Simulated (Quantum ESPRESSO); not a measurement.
# BP, zinc blende or diamond type, strained in the (001) plane: a series in biaxial strain in the plane, part 4 of 6

Wanted: a table for BP, zinc blende or diamond type, strained in the (001) plane against biaxial strain in the plane, and what can be fitted to it.

Quantum ESPRESSO 7.5; plane-wave DFT, PBE, GBRV ultrasoft pseudopotentials.

So far. Step 2 (Relaxing cell and ions of the reference):  The last row is no step: it is a fresh SCF in the final cell with a new plane-wave basis, +0 meV from the row before. Step 3 (Variable-cell relaxation, -4 %):  The last row is no step: it is a fresh SCF in the final cell with a new plane-wave basis, -0 meV from the row before.

## (6) Variable-cell relaxation, -3 %

m1.relax.in

```
&control
  prefix = 'm1.relax'
  outdir = './out'
  pseudo_dir = './pseudo'
  nstep = 40
  forc_conv_thr = 0.001
  calculation = 'vc-relax'
/
&system
  ibrav = 0
  nat = 4
  ntyp = 2
  ecutwfc = 50
  ecutrho = 250
  occupations = 'fixed'
/
&electrons
  conv_thr = 1e-10
  mixing_beta = 0.6
  electron_maxstep = 120
/
&ions
/
&cell
  cell_dofree = 'z'
  press_conv_thr = 0.3
/
ATOMIC_SPECIES
  B   10.8100  b_pbe_v1.4.uspp.F.UPF
  P   30.9738  p_pbe_v1.5.uspp.F.UPF
CELL_PARAMETERS angstrom
  3.11841265576000 0.00000000000000 0.00000000000000
  0.00000000000000 3.11841265576000 0.00000000000000
  0.00000000000000 0.00000000000000 4.54592572100000
ATOMIC_POSITIONS crystal
  B   0.000000000000 0.000000000000 0.000000000000
  P   0.500000000000 0.000000000000 0.250000559700
  B   0.500000000000 0.500000000000 0.500000000000
  P   0.000000000000 0.500000000000 0.749999440300
K_POINTS automatic
  8 8 6 0 0 0
```

The run is started by

```bash
OMP_NUM_THREADS=1 mpirun -n 4 pw.x -nk 4 -in m1.relax.in > m1.relax.out
```

The program printed:

```text
[banner, memory and clock lines left out]
Program PWSCF v.7.5 starts
[...]
Message from routine setup:
[...]
number of electrons       =        16.00
     number of Kohn-Sham states=            8
     kinetic-energy cutoff     =      50.0000  Ry
     charge density cutoff     =     250.0000  Ry
[...]
number of k points=    60
[...]
Dense  grid:    19883 G-vectors     FFT dimensions: (  30,  30,  45)
[...]
Starting wfcs are   16 randomized atomic wfcs
[...]
estimated scf accuracy    <       0.31934260 Ry
[...]
estimated scf accuracy    <       0.01359707 Ry
[...]
estimated scf accuracy    <       0.00186287 Ry
[...]
estimated scf accuracy    <       0.00014676 Ry
[...]
estimated scf accuracy    <       0.00030258 Ry
[...]
estimated scf accuracy    <       0.00020834 Ry
[...]
estimated scf accuracy    <       0.00003194 Ry
[...]
estimated scf accuracy    <       0.00002323 Ry
[...]
estimated scf accuracy    <       0.00001513 Ry
[...]
estimated scf accuracy    <       0.00000179 Ry
[...]
estimated scf accuracy    <       0.00000042 Ry
[...]
estimated scf accuracy    <       0.00000069 Ry
[...]
estimated scf accuracy    <       0.00000023 Ry
[...]
estimated scf accuracy    <       0.00000001 Ry
[...]
estimated scf accuracy    <          3.2E-09 Ry
[...]
estimated scf accuracy    <          2.9E-10 Ry
[...]
estimated scf accuracy    <          1.1E-10 Ry
[...]
highest occupied level (ev):    10.0888
!    total energy              =     -43.93847836 Ry
     estimated scf accuracy    <          6.0E-11 Ry
[...]
one-electron contribution =      14.52319729 Ry
     hartree contribution      =       2.43139984 Ry
     xc contribution           =     -18.13863488 Ry
     ewald contribution        =     -42.75444060 Ry
     convergence has been achieved in  18 iterations
[...]
Total force =     0.000001     Total SCF correction =     0.000000
[...]
estimated scf accuracy    <       0.00003715 Ry
[...]
estimated scf accuracy    <       0.00000109 Ry
[...]
estimated scf accuracy    <       0.00000028 Ry
[...]
estimated scf accuracy    <       0.00000020 Ry
[...]
estimated scf accuracy    <       0.00000004 Ry
[...]
estimated scf accuracy    <       0.00000005 Ry
[...]
estimated scf accuracy    <       0.00000001 Ry
[...]
estimated scf accuracy    <          6.6E-10 Ry
[...]
estimated scf accuracy    <          6.5E-10 Ry
[...]
estimated scf accuracy    <          6.0E-10 Ry
[...]
estimated scf accuracy    <          1.4E-10 Ry
[...]
highest occupied level (ev):     9.9999
!    total energy              =     -43.93906955 Ry
     estimated scf accuracy    <          9.3E-12 Ry
[...]
one-electron contribution =      14.36578375 Ry
     hartree contribution      =       2.44415905 Ry
     xc contribution           =     -18.11378602 Ry
     ewald contribution        =     -42.63522633 Ry
     convergence has been achieved in  12 iterations
[...]
Total force =     0.000001     Total SCF correction =     0.000000
[...]
estimated scf accuracy    <       0.00000967 Ry
[...]
estimated scf accuracy    <       0.00000032 Ry
[...]
estimated scf accuracy    <       0.00000007 Ry
[...]
estimated scf accuracy    <       0.00000002 Ry
[...]
estimated scf accuracy    <       0.00000003 Ry
[...]
estimated scf accuracy    <          4.3E-10 Ry
[...]
estimated scf accuracy    <          9.2E-11 Ry
[...]
estimated scf accuracy    <          3.7E-11 Ry
[...]
estimated scf accuracy    <          2.3E-12 Ry
[...]
highest occupied level (ev):     9.9579
!    total energy              =     -43.93914034 Ry
     estimated scf accuracy    <          7.4E-13 Ry
[...]
one-electron contribution =      14.29129857 Ry
     hartree contribution      =       2.45008493 Ry
     xc contribution           =     -18.10188739 Ry
     ewald contribution        =     -42.57863646 Ry
     convergence has been achieved in  10 iterations
[...]
Total force =     0.000000     Total SCF correction =     0.000000
[...]
number of electrons       =        16.00
     number of Kohn-Sham states=            8
     kinetic-energy cutoff     =      50.0000  Ry
     charge density cutoff     =     250.0000  Ry
[...]
number of k points=    60
[...]
Dense  grid:    20163 G-vectors     FFT dimensions: (  30,  30,  45)
[...]
Starting wfcs are   16 randomized atomic wfcs
[...]
estimated scf accuracy    <       0.34940063 Ry
[...]
estimated scf accuracy    <       0.02145896 Ry
[...]
estimated scf accuracy    <       0.00204683 Ry
[...]
estimated scf accuracy    <       0.00032848 Ry
[...]
estimated scf accuracy    <       0.00004013 Ry
[...]
estimated scf accuracy    <       0.00000324 Ry
[...]
estimated scf accuracy    <       0.00000616 Ry
[...]
estimated scf accuracy    <       0.00000007 Ry
[...]
estimated scf accuracy    <       0.00000020 Ry
[...]
estimated scf accuracy    <       0.00000020 Ry
[...]
estimated scf accuracy    <          4.9E-10 Ry
[...]
estimated scf accuracy    <       0.00000005 Ry
[...]
estimated scf accuracy    <          3.4E-09 Ry
[...]
estimated scf accuracy    <          1.6E-12 Ry
[...]
estimated scf accuracy    <          4.1E-12 Ry
[...]
estimated scf accuracy    <          2.9E-12 Ry
[...]
highest occupied level (ev):     9.9579
!    total energy              =     -43.93915323 Ry
     estimated scf accuracy    <          8.7E-14 Ry
[...]
one-electron contribution =      14.29126546 Ry
     hartree contribution      =       2.45009231 Ry
     xc contribution           =     -18.10187455 Ry
     ewald contribution        =     -42.57863646 Ry
     convergence has been achieved in  17 iterations
[...]
Total force =     0.000000     Total SCF correction =     0.000000
[...]
```

Elapsed: 17 s, on 4 MPI ranks of Intel Xeon 6975P-C (Granite Rapids), shared host; peak memory 0.34 GiB.

Step by step:

| step | energy less that of the first step (eV) | largest force (eV/Å) | volume (Å³) |
| --- | --- | --- | --- |
| 1 | 0.0000 | 0.0000 | 44.21 |
| 2 | -0.0080 | 0.0000 | 44.59 |
| 3 | -0.0090 | 0.0000 | 44.77 |
| 4 | -0.0092 | 0.0000 | 44.77 |

| conventional cell, symmetrised | before | after | change |
| --- | --- | --- | --- |
| a (Å) | 3.118 | 3.118 | +0.0 % |
| b (Å) | 3.118 | 3.118 | +0.0 % |
| c (Å) | 4.546 | 4.604 | +1.3 % |
| volume (Å³/atom) | 11.05 | 11.19 | +1.3 % |

 The last row is no step: it is a fresh SCF in the final cell with a new plane-wave basis, -0 meV from the row before.

Read from the output:

```
free energy                    : -597.8226 eV
valence top, on the run's zero : 9.958 eV
```

## (7) Self-consistent run, -3 %

m1.scf.in

```
&control
  prefix = 'm1.scf'
  outdir = './out'
  pseudo_dir = './pseudo'
  calculation = 'scf'
  tprnfor = .true.
/
&system
  ibrav = 0
  nat = 4
  ntyp = 2
  ecutwfc = 40
  ecutrho = 200
  occupations = 'fixed'
  nbnd = 12
/
&electrons
  conv_thr = 1e-09
  mixing_beta = 0.6
  electron_maxstep = 120
/
ATOMIC_SPECIES
  B   10.8100  b_pbe_v1.4.uspp.F.UPF
  P   30.9738  p_pbe_v1.5.uspp.F.UPF
CELL_PARAMETERS angstrom
  3.11841265600000 0.00000000000000 0.00000000000000
  0.00000000000000 3.11841265600000 0.00000000000000
  0.00000000000000 0.00000000000000 4.60420722400000
ATOMIC_POSITIONS crystal
  B   0.000000000000 0.000000000000 0.000000000000
  P   0.500000000000 0.000000000000 0.250000723900
  B   0.500000000000 0.500000000000 0.500000000000
  P   0.000000000000 0.500000000000 0.749999276100
K_POINTS automatic
  8 8 6 0 0 0
```

The run is started by

```bash
OMP_NUM_THREADS=1 mpirun -n 4 pw.x -nk 4 -in m1.scf.in > m1.scf.out
```

The program printed:

```text
[banner, memory and clock lines left out]
Program PWSCF v.7.5 starts
[...]
Message from routine setup:
[...]
number of electrons       =        16.00
     number of Kohn-Sham states=           12
     kinetic-energy cutoff     =      40.0000  Ry
     charge density cutoff     =     200.0000  Ry
[...]
number of k points=    60
[...]
Dense  grid:    14495 G-vectors     FFT dimensions: (  27,  27,  40)
[...]
Starting wfcs are   16 randomized atomic wfcs
[...]
estimated scf accuracy    <       0.33785853 Ry
[...]
estimated scf accuracy    <       0.02552063 Ry
[...]
estimated scf accuracy    <       0.00184980 Ry
[...]
estimated scf accuracy    <       0.00020046 Ry
[...]
estimated scf accuracy    <       0.00003101 Ry
[...]
estimated scf accuracy    <       0.00000034 Ry
[...]
estimated scf accuracy    <       0.00000075 Ry
[...]
estimated scf accuracy    <          5.0E-09 Ry
[...]
highest occupied, lowest unoccupied level (ev):     9.9584   10.8582
!    total energy              =     -43.93897444 Ry
     estimated scf accuracy    <          2.5E-10 Ry
[...]
one-electron contribution =      14.29180111 Ry
     hartree contribution      =       2.44995425 Ry
     xc contribution           =     -18.10209333 Ry
     ewald contribution        =     -42.57863646 Ry
     convergence has been achieved in   9 iterations
[...]
Total force =     0.000001     Total SCF correction =     0.000005
[...]
```

Run time: 3.7 s. Hardware: 4 MPI ranks; peak memory 0.28 GiB.

This step gave:

- free energy: -597.8202 eV
- conduction bottom, on the run's zero: 10.86 eV
- gap by band count: 0.8998 eV

## (8) Complex bands with pwcond.x, -3 %

m1.cbs.in

```
&inputcond
  outdir = './out'
  prefixl = 'm1.scf'
  band_file = 'm1.cbs'
  ikind = 0
  ewind = 4.0
  epsproj = 1e-05
  nz1 = 7
  energy0 = 3.5
  denergy = -0.1
/
3
  0.00000000 0.00000000 1.00000000
  0.50000000 0.00000000 1.00000000
  0.50000000 0.50000000 1.00000000
46
```

The run is started by

```bash
OMP_NUM_THREADS=1 mpirun -n 4 pwcond.x -in m1.cbs.in > m1.cbs.out
```

The program printed:

```text
[banner, memory and clock lines left out]
Program PWCOND v.7.5 starts
[citation notice left out]

[...]
./out/m1.scf.save/

     IMPORTANT: XC functional enforced from input :
     Exchange-correlation= PBE
                           (   1   4   3   4   0   0   0)
     Any further DFT definition will be discarded
     Please, verify this is what you really want

     Reading collected, re-writing distributed wavefunctions

===== INPUT FILE containing the left lead =====

     GEOMETRY:

     lattice parameter (alat)  =       5.8929  a.u.
[...]
-0.0633290  -0.0000000   3.4000000
   0.0869713   0.0000000   3.4000000
  -0.3422943   0.0000000   3.4000000
[... further energies and points left out ...]
---  E-Ef =   -0.9000000  k =    0.5000000   0.5000000
---  ie =         45  ik =          3
 Nchannels of the left tip =            0
 Right moving states:
   k1(2pi/a)   k2(2pi/a)   E-Ef (eV)
 Left moving states:
   k1(2pi/a)   k2(2pi/a)   E-Ef (eV)

---  E-Ef =   -1.0000000  k =    0.5000000   0.5000000
---  ie =         46  ik =          3
 Nchannels of the left tip =            0
 Right moving states:
   k1(2pi/a)   k2(2pi/a)   E-Ef (eV)
 Left moving states:
   k1(2pi/a)   k2(2pi/a)   E-Ef (eV)

[...]
```

Wall time 26 s (4 MPI ranks); peak memory 0.25 GiB; 1.7 min of CPU time.

K across = (0, 0) in the cell's reciprocal vectors; values within 0.0025 1/Å of each other count once, columns are sorted by size at each energy, a dash where no further value was kept. Im kz of the slowest decaying states against energy, zero at the highest filled level of the SCF mesh:

| energy (eV) | decay 1 (Å⁻¹) | decay 2 (Å⁻¹) | decay 3 (Å⁻¹) |
| --- | --- | --- | --- |
| -1.00 | 0.861 | 1.95 | 1.97 |
| -0.80 | 0.825 | 1.94 | 1.96 |
| -0.70 | 0.807 | 1.93 | 1.95 |
| -0.50 | 0.769 | 1.92 | 1.94 |
| -0.40 | 0.07 | 0.75 | 1.91 |
| -0.20 | 0.148 | 0.709 | 1.89 |
| -0.10 | 0.174 | 0.687 | 1.89 |
| 0.00 | 0.005 | 0.196 | 0.665 |
| 0.10 | 0.078 | 0.215 | 0.642 |
| 0.20 | 0.108 | 0.232 | 0.618 |
| 0.40 | 0.146 | 0.262 | 0.567 |
| 0.60 | 0.171 | 0.288 | 0.511 |
| 0.70 | 0.18 | 0.299 | 0.48 |
| 0.90 | 0.194 | 0.321 | 0.41 |
| 1.00 | 0.2 | 0.33 | 0.37 |
| 1.20 | 0.207 | 0.269 | 0.348 |
| 1.30 | 0.196 | 0.21 | 0.356 |
| 1.50 | 0.12 | 0.212 | 0.371 |
| 1.60 | 0.137 | 0.212 | 0.378 |
| 1.80 | 0.095 | 0.209 | 0.391 |
| 1.90 | 0.006 | 0.207 | 0.397 |
| 2.10 | 0.2 | 0.408 | 1.72 |
| 2.30 | 0.189 | 0.419 | 1.70 |
| 2.40 | 0.182 | 0.423 | 1.70 |
| 2.60 | 0.165 | 0.432 | 1.68 |
| 2.70 | 0.154 | 0.437 | 1.67 |
| 2.90 | 0.127 | 0.445 | 1.65 |
| 3.00 | 0.109 | 0.449 | 1.65 |
| 3.20 | 0.053 | 0.456 | 1.63 |
| 3.30 | 0.459 | 1.62 | 1.66 |
| 3.50 | 0.042 | 0.466 | 1.60 |

## (9) Relaxing cell and ions, 3 %

m7.relax.in

```
&control
  prefix = 'm7.relax'
  outdir = './out'
  pseudo_dir = './pseudo'
  nstep = 40
  forc_conv_thr = 0.001
  calculation = 'vc-relax'
/
&system
  ibrav = 0
  nat = 4
  ntyp = 2
  ecutwfc = 50
  ecutrho = 250
  occupations = 'fixed'
/
&electrons
  conv_thr = 1e-10
  mixing_beta = 0.6
  electron_maxstep = 120
/
&ions
/
&cell
  cell_dofree = 'z'
  press_conv_thr = 0.3
/
ATOMIC_SPECIES
  B   10.8100  b_pbe_v1.4.uspp.F.UPF
  P   30.9738  p_pbe_v1.5.uspp.F.UPF
CELL_PARAMETERS angstrom
  3.31130416024000 0.00000000000000 0.00000000000000
  0.00000000000000 3.31130416024000 0.00000000000000
  0.00000000000000 0.00000000000000 4.54592572100000
ATOMIC_POSITIONS crystal
  B   0.000000000000 0.000000000000 0.000000000000
  P   0.500000000000 0.000000000000 0.250000559700
  B   0.500000000000 0.500000000000 0.500000000000
  P   0.000000000000 0.500000000000 0.749999440300
K_POINTS automatic
  8 8 6 0 0 0
```

The run is started by

```bash
OMP_NUM_THREADS=1 mpirun -n 4 pw.x -nk 4 -in m7.relax.in > m7.relax.out
```

The program printed:

```text
[banner, memory and clock lines left out]
Program PWSCF v.7.5 starts
[...]
Message from routine setup:
[...]
number of electrons       =        16.00
     number of Kohn-Sham states=            8
     kinetic-energy cutoff     =      50.0000  Ry
     charge density cutoff     =     250.0000  Ry
[...]
number of k points=    60
[...]
Dense  grid:    22427 G-vectors     FFT dimensions: (  32,  32,  45)
[...]
Starting wfcs are   16 randomized atomic wfcs
[...]
estimated scf accuracy    <       0.23581738 Ry
[...]
estimated scf accuracy    <       0.01299046 Ry
[...]
estimated scf accuracy    <       0.00178210 Ry
[...]
estimated scf accuracy    <       0.00017533 Ry
[...]
estimated scf accuracy    <       0.00058827 Ry
[...]
estimated scf accuracy    <       0.00006761 Ry
[...]
estimated scf accuracy    <       0.00000883 Ry
[...]
estimated scf accuracy    <       0.00001644 Ry
[...]
estimated scf accuracy    <       0.00000021 Ry
[...]
estimated scf accuracy    <       0.00000041 Ry
[...]
estimated scf accuracy    <       0.00000048 Ry
[...]
estimated scf accuracy    <       0.00000004 Ry
[...]
estimated scf accuracy    <       0.00000029 Ry
[...]
estimated scf accuracy    <       0.00000016 Ry
[...]
estimated scf accuracy    <       0.00000004 Ry
[...]
estimated scf accuracy    <          9.4E-09 Ry
[...]
estimated scf accuracy    <          1.0E-09 Ry
[...]
estimated scf accuracy    <          2.0E-10 Ry
[...]
estimated scf accuracy    <          1.6E-10 Ry
[...]
highest occupied level (ev):     8.5406
!    total energy              =     -43.93960622 Ry
     estimated scf accuracy    <          5.0E-11 Ry
[...]
one-electron contribution =      12.29835788 Ry
     hartree contribution      =       2.65409484 Ry
     xc contribution           =     -17.81472787 Ry
     ewald contribution        =     -41.07733107 Ry
     convergence has been achieved in  20 iterations
[...]
Total force =     0.000001     Total SCF correction =     0.000000
[...]
estimated scf accuracy    <       0.00001735 Ry
[...]
estimated scf accuracy    <       0.00000074 Ry
[...]
estimated scf accuracy    <       0.00000014 Ry
[...]
estimated scf accuracy    <       0.00000004 Ry
[...]
estimated scf accuracy    <       0.00000005 Ry
[...]
estimated scf accuracy    <          1.1E-09 Ry
[...]
estimated scf accuracy    <          1.2E-09 Ry
[...]
estimated scf accuracy    <          3.1E-10 Ry
[...]
highest occupied level (ev):     8.6627
!    total energy              =     -43.94001906 Ry
     estimated scf accuracy    <          1.2E-11 Ry
[...]
one-electron contribution =      12.41831303 Ry
     hartree contribution      =       2.63984312 Ry
     xc contribution           =     -17.83080870 Ry
     ewald contribution        =     -41.16736651 Ry
     convergence has been achieved in   9 iterations
[...]
Total force =     0.000001     Total SCF correction =     0.000000
[...]
estimated scf accuracy    <       0.00001845 Ry
[...]
estimated scf accuracy    <       0.00000079 Ry
[...]
estimated scf accuracy    <       0.00000015 Ry
[...]
estimated scf accuracy    <       0.00000004 Ry
[...]
estimated scf accuracy    <       0.00000006 Ry
[...]
estimated scf accuracy    <          1.0E-09 Ry
[...]
estimated scf accuracy    <          1.0E-09 Ry
[...]
estimated scf accuracy    <          2.8E-10 Ry
[...]
estimated scf accuracy    <          5.6E-12 Ry
[...]
estimated scf accuracy    <          1.3E-11 Ry
[...]
estimated scf accuracy    <          2.1E-12 Ry
[...]
highest occupied level (ev):     8.7901
!    total energy              =     -43.94016124 Ry
     estimated scf accuracy    <          2.7E-15 Ry
[...]
one-electron contribution =      12.54443284 Ry
     hartree contribution      =       2.62469874 Ry
     xc contribution           =     -17.84751101 Ry
     ewald contribution        =     -41.26178181 Ry
     convergence has been achieved in  12 iterations
[...]
Total force =     0.000001     Total SCF correction =     0.000000
[...]
estimated scf accuracy    <          3.3E-09 Ry
[...]
estimated scf accuracy    <          1.6E-10 Ry
[...]
estimated scf accuracy    <          2.7E-11 Ry
[...]
estimated scf accuracy    <          6.4E-12 Ry
[...]
estimated scf accuracy    <          2.0E-11 Ry
[...]
highest occupied level (ev):     8.7884
!    total energy              =     -43.94016127 Ry
     estimated scf accuracy    <          5.4E-13 Ry
[...]
one-electron contribution =      12.54274125 Ry
     hartree contribution      =       2.62490314 Ry
     xc contribution           =     -17.84728840 Ry
     ewald contribution        =     -41.26051726 Ry
     convergence has been achieved in   6 iterations
[...]
Total force =     0.000000     Total SCF correction =     0.000000
[...]
number of electrons       =        16.00
     number of Kohn-Sham states=            8
     kinetic-energy cutoff     =      50.0000  Ry
     charge density cutoff     =     250.0000  Ry
[...]
number of k points=    60
[...]
Dense  grid:    22195 G-vectors     FFT dimensions: (  32,  32,  45)
[...]
Starting wfcs are   16 randomized atomic wfcs
[...]
estimated scf accuracy    <       0.28002632 Ry
[...]
estimated scf accuracy    <       0.02213224 Ry
[...]
estimated scf accuracy    <       0.00206673 Ry
[...]
estimated scf accuracy    <       0.00049786 Ry
[...]
estimated scf accuracy    <       0.00004259 Ry
[...]
estimated scf accuracy    <       0.00000802 Ry
[...]
estimated scf accuracy    <       0.00000792 Ry
[...]
estimated scf accuracy    <       0.00000003 Ry
[...]
estimated scf accuracy    <       0.00000022 Ry
[...]
estimated scf accuracy    <       0.00000019 Ry
[...]
estimated scf accuracy    <          6.5E-09 Ry
[...]
estimated scf accuracy    <       0.00000002 Ry
[...]
estimated scf accuracy    <          8.5E-09 Ry
[...]
estimated scf accuracy    <          2.3E-10 Ry
[...]
estimated scf accuracy    <          1.8E-10 Ry
[...]
estimated scf accuracy    <          4.0E-11 Ry
[...]
estimated scf accuracy    <          1.3E-11 Ry
[...]
estimated scf accuracy    <          8.9E-12 Ry
[...]
highest occupied level (ev):     8.7884
!    total energy              =     -43.94014867 Ry
     estimated scf accuracy    <          2.0E-13 Ry
[...]
one-electron contribution =      12.54277209 Ry
     hartree contribution      =       2.62489664 Ry
     xc contribution           =     -17.84730014 Ry
     ewald contribution        =     -41.26051726 Ry
     convergence has been achieved in  19 iterations
[...]
Total force =     0.000000     Total SCF correction =     0.000000
[...]
```

Run time: 21 s. Hardware: 4 MPI ranks; peak memory 0.35 GiB; 83 s of CPU time.

Relaxation path:

| step | energy less that of the first step (eV) | largest force (eV/Å) | volume (Å³) |
| --- | --- | --- | --- |
| 1 | 0.0000 | 0.0000 | 49.84 |
| 2 | -0.0056 | 0.0000 | 49.53 |
| 3 | -0.0076 | 0.0000 | 49.20 |
| 4 | -0.0076 | 0.0000 | 49.20 |
| 5 | -0.0074 | 0.0000 | 49.20 |

| conventional cell, symmetrised | before | after | change |
| --- | --- | --- | --- |
| a (Å) | 3.311 | 3.311 | -0.0 % |
| b (Å) | 3.311 | 3.311 | -0.0 % |
| c (Å) | 4.546 | 4.487 | -1.3 % |
| volume (Å³/atom) | 12.46 | 12.30 | -1.3 % |

Final coordinates:

```xyz
4
Lattice="3.3113 0.0000 0.0000 0.0000 3.3113 0.0000 0.0000 0.0000 4.4874" Properties=species:S:1:pos:R:3 pbc="T T T"
B     0.0000    0.0000    0.0000
P     1.6557    0.0000    1.1218
B     1.6557    1.6557    2.2437
P     0.0000    1.6557    3.3655
```

 The last row is no step: it is a fresh SCF in the final cell with a new plane-wave basis, +0 meV from the row before.

This step gave:

```
free energy                    : -597.8362 eV
valence top, on the run's zero : 8.788 eV
```

(Continued in part 5 of 6.)

[Logs are printed without paths, hosts, clocks, repeated set-up lines and the standing remarks that a program may print on its own settings, such as how far it seeks lower states.]

[Hosts, paths, dates, database ids (printed as entryN), source tags and the programs' standing remarks are cut or masked in the printed files.]

[Maps of the electrostatic potential energy from the unnamed code leave out the sawtooth potential of an applied field or a dipole correction, so their vacuum need not be flat; planar profiles and work functions include it.]
